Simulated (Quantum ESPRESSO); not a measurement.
# 2H-MoTe2, 1 layer, rectangular cell: a series in strain along the first axis, part 3 of 7

Aim: how the results for 2H-MoTe2, 1 layer, rectangular cell change with strain along the first axis.

Quantum ESPRESSO 7.5; plane-wave DFT, PBE, GBRV ultrasoft pseudopotentials.

So far. Step 2 (Variable-cell relaxation of the reference):  The last row is no step: it is a fresh SCF in the final cell with a new plane-wave basis, -0 meV from the row before. Step 3 (Relaxation with pw.x, -4 %): The relaxation lowers the energy by 5 meV an atom.

## (4) Self-consistent run, -4 %

The self-consistent run of this member.

m0.scf.in

```
&control
  prefix = 'm0.scf'
  outdir = './out'
  pseudo_dir = './pseudo'
  calculation = 'scf'
  tprnfor = .true.
/
&system
  ibrav = 0
  nat = 6
  ntyp = 2
  ecutwfc = 40
  ecutrho = 200
  occupations = 'smearing'
  smearing = 'fd'
  degauss = 0.002
  nbnd = 30
/
&electrons
  conv_thr = 1e-09
  mixing_beta = 0.4
  electron_maxstep = 120
  mixing_mode = 'plain'
/
ATOMIC_SPECIES
  Te  127.6000  te_pbe_v1.uspp.F.UPF
  Mo  95.9500  mo_pbe_v1.uspp.F.UPF
CELL_PARAMETERS angstrom
  3.42377844192000 0.00000000000000 0.00000000000000
  0.00000000000000 6.17743994600000 0.00000000000000
  0.00000000000000 0.00000000000000 18.77410263100000
ATOMIC_POSITIONS crystal
  Te  0.999999999900 0.332242637200 0.402030478500
  Te  0.500000000000 0.832242600600 0.402030483900
  Mo  0.000000000000 0.002181361500 0.500000000000
  Mo  0.500000000000 0.502181496100 0.500000000000
  Te  0.999999999900 0.332242637200 0.597969521500
  Te  0.500000000000 0.832242600600 0.597969516100
K_POINTS automatic
  8 6 1 0 0 0
```

Run with:

```sh
> OMP_NUM_THREADS=1 mpirun -n 4 pw.x -nk 2 -in m0.scf.in > m0.scf.out
```

What it wrote:

```text
[banner, memory and clock lines left out]
Program PWSCF v.7.5 starts
[citation notice left out]

[...]
Message from routine setup:
[...]
bravais-lattice index     =            0
     lattice parameter (alat)  =       6.4700  a.u.
     unit-cell volume          =    2679.6000 (a.u.)^3
     number of atoms/cell      =            6
     number of atomic types    =            2
     number of electrons       =        52.00
     number of Kohn-Sham states=           30
     kinetic-energy cutoff     =      40.0000  Ry
     charge density cutoff     =     200.0000  Ry
     scf convergence threshold =      1.0E-09
     mixing beta               =       0.4000
     number of iterations used =            8  plain     mixing
     Exchange-correlation= SLA  PW   PBE  PBE
                           (   1   4   3   4   0   0   0)

[...]
PseudoPot. # 1 for Te read from file:
     ./pseudo/te_pbe_v1.uspp.F.UPF
     Pseudo is Ultrasoft + core correction, Zval =  6.0
     Generated by new atomic code, or converted to UPF format
     Using radial grid of  891 points,  5 beta functions with:
                l(1) =   0
                l(2) =   0
                l(3) =   1
                l(4) =   1
                l(5) =   2
     Q(r) pseudized with  6 coefficients,  rinner =    1.800   1.800   1.800
                                                       1.800   1.800

     PseudoPot. # 2 for Mo read from file:
     ./pseudo/mo_pbe_v1.uspp.F.UPF
     Pseudo is Ultrasoft + core correction, Zval = 14.0
     Generated by new atomic code, or converted to UPF format
     Using radial grid of  889 points,  6 beta functions with:
                l(1) =   0
                l(2) =   0
                l(3) =   1
                l(4) =   1
                l(5) =   2
                l(6) =   2
     Q(r) pseudized with  6 coefficients,  rinner =    1.000   1.000   1.000
                                                       1.000   1.000

     atomic species   valence    mass     pseudopotential
     Te                6.00   127.60000     Te( 1.00)
     Mo               14.00    95.95000     Mo( 1.00)

      4 Sym. Ops. (no inversion) found

[...]
number of k points=    20  Fermi-Dirac smearing, width (Ry)=  0.0020
[...]
Dense  grid:   127983 G-vectors     FFT dimensions: (  30,  54, 160)

     Smooth grid:    91475 G-vectors     FFT dimensions: (  27,  48, 144)

     Initial potential from superposition of free atoms

     starting charge      51.9970, renormalised to      52.0000

     negative rho (up, down):  4.504E-03 0.000E+00
     Starting wfcs are   42 randomized atomic wfcs

     per-process dynamical memory:    77.1 Mb

     Self-consistent Calculation

     iteration #  1     ecut=    40.00 Ry     beta= 0.40
     Davidson diagonalization with overlap
     ethr =  1.00E-02,  avg # of iterations =  2.0

     negative rho (up, down):  4.661E-03 0.000E+00

     total energy              =    -384.15009642 Ry
     estimated scf accuracy    <       1.30500655 Ry

     iteration #  2     ecut=    40.00 Ry     beta= 0.40
[...]
negative rho (up, down):  4.241E-03 0.000E+00

[...]
total energy              =    -384.24657884 Ry
     estimated scf accuracy    <       5.68151203 Ry

     iteration #  3     ecut=    40.00 Ry     beta= 0.40
[...]
negative rho (up, down):  4.252E-03 0.000E+00

[...]
total energy              =    -384.75946530 Ry
     estimated scf accuracy    <       0.09980471 Ry

     iteration #  4     ecut=    40.00 Ry     beta= 0.40
[...]
negative rho (up, down):  4.469E-03 0.000E+00

[...]
total energy              =    -384.77825239 Ry
     estimated scf accuracy    <       0.03648810 Ry

     iteration #  5     ecut=    40.00 Ry     beta= 0.40
[...]
negative rho (up, down):  4.605E-03 0.000E+00

[...]
total energy              =    -384.76663670 Ry
     estimated scf accuracy    <       0.21357422 Ry

     iteration #  6     ecut=    40.00 Ry     beta= 0.40
[...]
negative rho (up, down):  4.604E-03 0.000E+00

[...]
total energy              =    -384.77119705 Ry
     estimated scf accuracy    <       0.05790977 Ry

[...]
iteration # 17     ecut=    40.00 Ry     beta= 0.40
[...]
negative rho (up, down):  4.515E-03 0.000E+00

[...]
total energy              =    -384.76927743 Ry
     estimated scf accuracy    <       0.00000004 Ry

     iteration # 18     ecut=    40.00 Ry     beta= 0.40
[...]
negative rho (up, down):  4.515E-03 0.000E+00

[...]
total energy              =    -384.76927743 Ry
     estimated scf accuracy    <       0.00000001 Ry

     iteration # 19     ecut=    40.00 Ry     beta= 0.40
[...]
negative rho (up, down):  4.515E-03 0.000E+00

[...]
total energy              =    -384.76927743 Ry
     estimated scf accuracy    <          4.9E-09 Ry

     iteration # 20     ecut=    40.00 Ry     beta= 0.40
[...]
negative rho (up, down):  4.514E-03 0.000E+00

[...]
End of self-consistent calculation

          k = 0.0000 0.0000 0.0000 ( 11525 PWs)   bands (ev):

   -59.9235 -59.9144 -34.1010 -34.0917 -34.0748 -33.9659 -33.9303 -33.9036
   -11.9573 -11.0883  -9.9809  -9.7701  -4.7930  -4.3003  -3.9229  -2.6016
    -1.2061  -1.1477  -1.1358  -0.9090  -0.5465  -0.1185  -0.1075   0.1499
     0.1663   0.9356   2.3826   2.5154   3.8318   3.9851

          k = 0.0000 0.0924 0.0000 ( 11501 PWs)   bands (ev):

   -59.9229 -59.9150 -34.0992 -34.0834 -34.0766 -33.9745 -33.9285 -33.9054
   -11.8626 -11.0218 -10.1830  -9.8930  -4.4744  -4.1942  -3.6779  -2.6633
    -1.3563  -1.1185  -1.0879  -1.0790  -0.4664  -0.2269  -0.0876   0.0486
     0.1453   0.8045   2.3697   2.4932   3.3944   3.4537

[...]
the Fermi energy is     1.4052 ev

!    total energy              =    -384.76927743 Ry
     estimated scf accuracy    <          1.5E-11 Ry
     smearing contrib. (-TS)   =      -0.00000000 Ry
     internal energy E=F+TS    =    -384.76927743 Ry

     The total energy is F=E-TS. E is the sum of the following terms:
     one-electron contribution =   -1578.22449226 Ry
     hartree contribution      =     792.70722257 Ry
     xc contribution           =     -96.65383243 Ry
     ewald contribution        =     497.40182468 Ry

     convergence has been achieved in  20 iterations

     negative rho (up, down):  4.514E-03 0.000E+00

     Forces acting on atoms (cartesian axes, Ry/au):

     atom    1 type  1   force =     0.00000000    0.00008787    0.00005733
     atom    2 type  1   force =     0.00000000    0.00008808    0.00005716
     atom    3 type  2   force =     0.00000000   -0.00017586    0.00000000
     atom    4 type  2   force =     0.00000000   -0.00017606    0.00000000
     atom    5 type  1   force =     0.00000000    0.00008787   -0.00005733
     atom    6 type  1   force =     0.00000000    0.00008808   -0.00005716

     Total force =     0.000326     Total SCF correction =     0.000007

[...]
```

Wall time 62 s (4 MPI ranks of Arm Neoverse V2, shared host); peak memory 0.77 GiB.

This step gave:

* free energy: -5235.0527 eV
* Fermi energy: 1.405 eV
* valence top, on the run's zero: 0.9356 eV
* conduction bottom, on the run's zero: 1.895 eV
* gap by band count: 0.9593 eV

## (5) Electrostatic potential, -4 %

plot_num = 11 writes the bare and Hartree potential, from which vacuum levels or, in a crystal, the mean potential are read.

m0.pot.in

```
&inputpp
  prefix = 'm0.scf'
  outdir = './out'
  filplot = 'm0.pot.dat'
  plot_num = 11
/
```

Run with:

```sh
> OMP_NUM_THREADS=1 mpirun -n 4 pp.x -in m0.pot.in > m0.pot.out
```

What it wrote:

```text
[banner, memory and clock lines left out]
Program POST-PROC v.7.5 starts

          URL

     ./out/m0.scf.save/

     IMPORTANT: XC functional enforced from input :
     Exchange-correlation= PBE
                           (   1   4   3   4   0   0   0)
     Any further DFT definition will be discarded
     Please, verify this is what you really want

     negative rho (up, down):  4.514E-03 0.000E+00

     Calling punch_plot, plot_num =  11
     Writing data to file  m0.pot.dat
     Message from routine chdens:
     namelist plot not found or invalid, exiting
```

It took 0.97 s on 4 MPI ranks; peak memory 0.13 GiB.

This step gave:

```
slope of the potential above                                          : 2.22e-4 eV/Å
upper vacuum line continued to the top atoms, over the valence top    : 4.626 eV
slope of the potential below                                          : -1.50e-4 eV/Å
lower vacuum line continued to the bottom atoms, over the valence top : 4.627 eV
vacuum level at the upper face over the valence top of the mesh       : 4.628 eV
vacuum level at the lower face over the valence top of the mesh       : 4.628 eV
```

Electrostatic potential energy of an electron; zero at the highest filled level of the SCF mesh. Table of potential energy, planar mean by z:

```csv
z (Å),"potential energy, planar mean (eV)"
0,4.63
1,4.63
2,4.63
3,4.63
4,4.62
5,4.57
6,3.72
7,8.63
8,11.5
9,-14.2
10,-7.73
11,19.0
12,2.12
13,4.14
14,4.60
15,4.63
16,4.63
17,4.63
18,4.63
```

(Part 3 of 7 ends here.)

[Logs are printed without paths, hosts, clocks, repeated set-up lines and the standing remarks that a program may print on its own settings, such as how far it seeks lower states.]

[Hosts, paths, dates, database ids (printed as entryN), source tags and the programs' standing remarks are cut or masked in the printed files.]

[Maps of the electrostatic potential energy from the unnamed code leave out the sawtooth potential of an applied field or a dipole correction, so their vacuum need not be flat; planar profiles and work functions include it.]
